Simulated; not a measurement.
Computed with an electronic-structure code, DFT PBE, scalar-relativistic, plane waves, PAW. Plane waves to 420 eV, an 8×8×8 mesh through Γ for the 5-atom cell and 0.10 eV Gaussian smearing; collinear spin.

Energies over the elements count from the elements' standard structures at the same level, with no fitted energy shifts.

Question: Find a candidate cubic metal with formula ScTiTe₃, with a formation energy near −0.16 eV/atom, about 30 Å³ per atom and a net moment near 0.2 μB per atom, in a cell of 5 atoms.

Answer: ScTiTe₃, space group Pm-3m (No. 221). Around Sc lie 12 Te at 3.77 Å; around Ti lie 6 Te at 2.67 Å; Te has 2 Ti at 2.67 Å, 4 Sc at 3.77 Å and 8 Te at 3.77 Å.

```yaml
crystal:
  lattice:
    - [5.33332, 0.00000, 0.00000]
    - [0.00000, 5.33332, 0.00000]
    - [0.00000, 0.00000, 5.33332]
  atoms:
    - { symbol: Sc, position: [0.00000, 0.00000, 0.00000] }
    - { symbol: Ti, position: [0.50000, 0.50000, 0.50000] }
    - { symbol: Te, position: [0.50000, 0.50000, 0.00000] }
    - { symbol: Te, position: [0.00000, 0.50000, 0.50000] }
    - { symbol: Te, position: [0.50000, 0.00000, 0.50000] }
```

The volume per atom is 30.34 Å³, the density is 5.21 g/cm³ and the formation energy is −0.16 eV/atom. The gap on the 8×8×8 mesh of the 5-atom cell is 0 eV (a metal) and the net moment per atom is 0.19 μB. The moment by site is Sc 0.6; Ti 0.4 μB.

The cell was found from a structure generator's guess, not taken from experiment. The answer needn't be unique; the calculation gave this one.

Spin–orbit coupling, which can matter for Te, is left out. The reference form of Te is held partly by dispersion forces, which this level lacks. The magnetic state reached may not be the lowest. Symmetry constrained the relaxation, so the result can be a saddle point. Site moments count only spheres around the atoms; the net moment includes the space between them.

Wall times with 5 atoms in the input, where recorded: PBE single point (2 runs), 3.4 to 15 s each; PBE cell relaxation (2 runs), 24 s to 2.8 min each. They ran on one thread of Arm Neoverse V1. Launch command: `dft run input.yaml --threads 1 --pin off --max-ram 2048MiB --backend cpu --events-out ev --progress --plain --runs-dir out`. This isn't a like-for-like benchmark. The hosts were shared with other jobs. The program was a development build.
